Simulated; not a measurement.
Input

```yaml
crystal:
  lattice:
    - [0.0, 2.8814239818, 2.8814239818]
    - [2.8814239818, 0.0, 2.8814239818]
    - [2.8814239818, 2.8814239818, 0.0]
  atoms:
    - { symbol: Zn, position: [0.125, 0.125, 0.125] }
    - { symbol: Zn, position: [0.875, 0.875, 0.875] }
hamiltonian:
  xc: lda
  pseudopotentials:
    kind: paw
    paw:
      Zn: "pseudopotentials/Zn.paw"
basis:
  ecutwfc: 420
  fft_grid_basis: typed
kpoints:
  mp_grid: { grid: [11, 11, 11], shift: [0, 0, 0] }
magnetization:
  spin_polarized: false
scf:
  occupations: { method: fermi_dirac, width: 0.1 }
  lower_state_search: "off"
output:
  stress: true
  write_density: true
  write_potential: true
  elf: true
  volumetric_format: npy
```

Output

```
Warning: the record states the generating functional pbe (its physics header spells it `PBE`), which answers neither for hamiltonian.xc's functional nor for the lda family's — results may be inconsistent (PPs are generated against a specific XC)
Engine: dft, x86_64-unknown-linux-gnu
Pseudopotentials: kind: paw
Pseudopotential: Zn, paw, valence charge 12, recommended cutoff 420 eV (normal) 
Functional definition: SPW92
  exchange = slater_x
  correlation = pw_c
Crystal: 2 atoms, lattice volume = 47.847 Å³
Basis set: ecut = 420 eV, 941 PW (Γ)
Bands: 16, of which v1, the nominal top of the filled ones, is band 12 counted from 1 (11 counted from 0)
Symmetry: 48 space group operations
Space group: Fd-3m (ITA 227), of the structure as read, at distance tolerance 3.6e-5 Å
k-points: 56 of 1331
Non-local potential: Zn, projectors of the file, l = 0: 2, l = 1: 2, l = 2: 3, l = 3: 1
PAW form: soft (Blöchl's): semilocal exchange-correlation on the pseudo side does not see the compensation charge
PAW frozen core: Zn, regenerated for the run's functional, and the local potential with it (the file was generated under x = pbe(κ = 0.804, μ = 0.2195149727645171), c = pbe(β = 0.06672455060314922))
PAW one-centre angular grid: Zn, 590 points (default); XC on 64 Gauss nodes
Initial density: superposition of atomic densities (neutral atoms: chi_scale 0, normalization atom), corrected by the library's trained network
Initial wavefunctions: pseudopotential atomic-orbital guess
Functional: x = slater, c = lda
SCF iter   1: F=—  HF=-6491.226657 eV  |F-HF|=—  |Δ(HF+E_count)|=         —  Δρ=2.08e-3  dr2=1.51e-3  ethr=1.77e-3  ⟨swp⟩=5.7  Hψ=4294  notcnv=0
SCF iter   2: F=—  HF=-6491.224897 eV  |F-HF|=—  |Δ(HF+E_count)|=   1.76e-3  Δρ=1.96e-3  dr2=9.71e-4  ethr=6.31e-6  ⟨swp⟩=2.0  Hψ=1905  notcnv=0
SCF iter   3: F=—  HF=-6491.224937 eV  |F-HF|=—  |Δ(HF+E_count)|=   4.07e-5  Δρ=6.94e-4  dr2=3.71e-4  ethr=4.05e-6  ⟨swp⟩=2.0  Hψ=1464  notcnv=0  defer=1
SCF iter   4: F=—  HF=-6491.224787 eV  |F-HF|=—  |Δ(HF+E_count)|=   1.50e-4  Δρ=6.00e-4  dr2=1.18e-4  ethr=1.55e-6  ⟨swp⟩=2.0  Hψ=1548  notcnv=0
SCF iter   5: F=—  HF=-6491.224750 eV  |F-HF|=—  |Δ(HF+E_count)|=   3.74e-5  Δρ=1.61e-4  dr2=2.78e-5  ethr=4.90e-7  ⟨swp⟩=2.0  Hψ=1458  notcnv=0
SCF iter   6: F=—  HF=-6491.224746 eV  |F-HF|=—  |Δ(HF+E_count)|=   3.73e-6  Δρ=1.67e-4  dr2=1.13e-5  ethr=1.16e-7  ⟨swp⟩=2.0  Hψ=1561  notcnv=0
SCF iter   7: F=—  HF=-6491.224744 eV  |F-HF|=—  |Δ(HF+E_count)|=   1.87e-6  Δρ=1.20e-4  dr2=4.02e-6  ethr=4.73e-8  ⟨swp⟩=1.0  Hψ=892  notcnv=0
SCF iter   8: F=—  HF=-6491.224743 eV  |F-HF|=—  |Δ(HF+E_count)|=   1.20e-6  Δρ=3.08e-5  dr2=2.45e-7  ethr=1.67e-8  ⟨swp⟩=2.8  Hψ=1541  notcnv=0
SCF iter   9: F=-6491.224743 eV  HF=-6491.224743 eV  |F-HF|=6.84e-9  |Δ(HF+E_count)|=   7.99e-8  Δρ=5.11e-6  dr2=6.73e-9  ethr=4.17e-10  ⟨swp⟩=8.1  Hψ=5429  notcnv=0
SCF 1 converged in 9 iterations: F = -6491.224743 eV  dr2 = 6.73e-9
SCF converged after 9 iterations
Free energy (F): -6491.224743 eV
Harris-Foulkes:  -6491.224743 eV  (|F-HF|=6.84e-9)
Internal energy: -6491.195357 eV  (E = F + TS)
E sigma→0 (E₀):  -6491.210050 eV
Entropy (-TS):   -0.029386 eV (-14.693 meV/atom)
Fermi energy:    5.058537 eV
--- Per-component energies (eV) ---
  E_band       = -36.757779
  E_kinetic    = 260.869438
  E_local      = -3901.830003  (includes V_loc(G=0)·N_el)
  E_nonlocal   = 1226.683169
  E_hartree    = 1633.742324
  E_xc         = -269.709876
  E_vxc        = -104.980592  (∫ρ·V_xc dr)
  E_paw        = -3505.822812  (= ΣΔE_a)
  E_vpaw       = -784.977617  (= ΣTr[D̂ρ^β])
  E_aug_tail   = -0.000667  (compensation charges beyond the density's cutoff)
  E_ewald      = -1938.241212
  E_core_change = 3.114283  (= ΣΔE_core)
  E_smearing   = -0.029386  (= −TS)
  E_closure    = -0.000000  (closes the sum)
  Σ components = -6491.224743   (vs F -6491.224743, Δ=0.00e0)
--- Stress (GPa, compression-positive) ---
       -3.514124      -0.000000       0.000000
        0.000000      -3.514124      -0.000000
        0.000000       0.000000      -3.514124
  P = ⅓ Tr σ = -3.5141 GPa (-35.141 kbar)
--- Band table (eV; the first three rows and the last of 56) ---
  k-point 0: bands = ["-2.6385", "-2.5487", "-2.5487", "-2.5487", "-2.5021", "-2.5021", "-1.9233", "-1.9233", "-1.9233", "-1.7115", "-1.7115", "10.3546", "10.3546", "10.3546", "11.8382", "11.8382"]
  k-point 1: bands = ["-2.5716", "-2.5716", "-2.5609", "-2.5382", "-2.4703", "-2.4703", "-1.9279", "-1.9279", "-1.9073", "-1.7090", "-1.7090", "8.9280", "10.0202", "10.0202", "11.7615", "12.2288"]
  k-point 2: bands = ["-2.5935", "-2.5935", "-2.5485", "-2.4271", "-2.4271", "-2.3535", "-1.9351", "-1.9351", "-1.7899", "-1.7046", "-1.7046", "6.9637", "9.4741", "9.4741", "11.3933", "12.8061"]
  k-point 55: bands = ["-2.6722", "-2.6549", "-2.4267", "-2.3660", "-2.2171", "-2.1403", "-2.1066", "-2.0356", "-1.6328", "-1.6177", "1.7685", "2.4431", "4.6710", "5.5296", "12.3238", "13.7222"]
```

Launched by

```sh
dft run input.yaml --threads 2 --pin off --max-ram 5120MiB --backend cpu --events-out ev --progress --plain --runs-dir out
```

On 2 threads of AMD EPYC 9R45 96-Core Processor (Zen 5) (shared host) this took about 0.8 s of wall time and 1.1 s of CPU time.
